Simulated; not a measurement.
## TiO, a known structure type with other elements, at an estimated volume

```yaml
crystal:
  lattice:
    - [0.00000, 2.25430, 2.25430]
    - [2.25430, 0.00000, 2.25430]
    - [2.25430, 2.25430, 0.00000]
  atoms:
    - { symbol: Ti, position: [0.00000, 0.00000, 0.00000] }
    - { symbol: O, position: [0.50000, 0.50000, 0.50000] }
```

Level: PBE, with U_eff = 6.91 eV on Ti d (all-electron-ortho-atomic projectors), collinear spin; 420 eV; 9×9×9 Γ-centred mesh; fermi-dirac occupations (width 0.1 eV); the program, fixed geometry.

Magnetic state (reached from a saved solution, and it need not be the lowest): Ti1 up.

Task: How large are the moments?

Result: Ti1 +1.80 μB of spin moment in Bader basins; net size 2.00 μB a cell.

Task: What does the stress say?

Result: The pressure is 12.9 GPa (compression positive), so with the atoms held at these fractions the cell would first expand.

Task: Metal or insulator? Give the gap.

Result: The gap is 1.71 eV, indirect or between spins (the least direct gap found is 3.95 eV).

Task: Which element gives electrons and which takes them?

Result: Bader charges in e: Ti +1.56, O -1.56. In the mean Ti gives up most and O takes most.

Task: Are the atoms at rest?

Result: The forces vanish by the symmetry of the sites.

Task: What do density and ELF say about some of the short contacts?

Result: Ti–O at 2.25 Å: least valence density 0.30 e/Å³ and ELF 0.06 there. Both are smooth PAW fields, read partly inside the augmentation spheres.

Origin: a known structure type with other elements, at an estimated volume, so it need not be a known compound. Caveats: atoms or cell far from equilibrium.

Time and hardware: the run behind this (2 atoms in its input) took 45 s (wall time) on one thread (processor not recorded). The program was a development build.
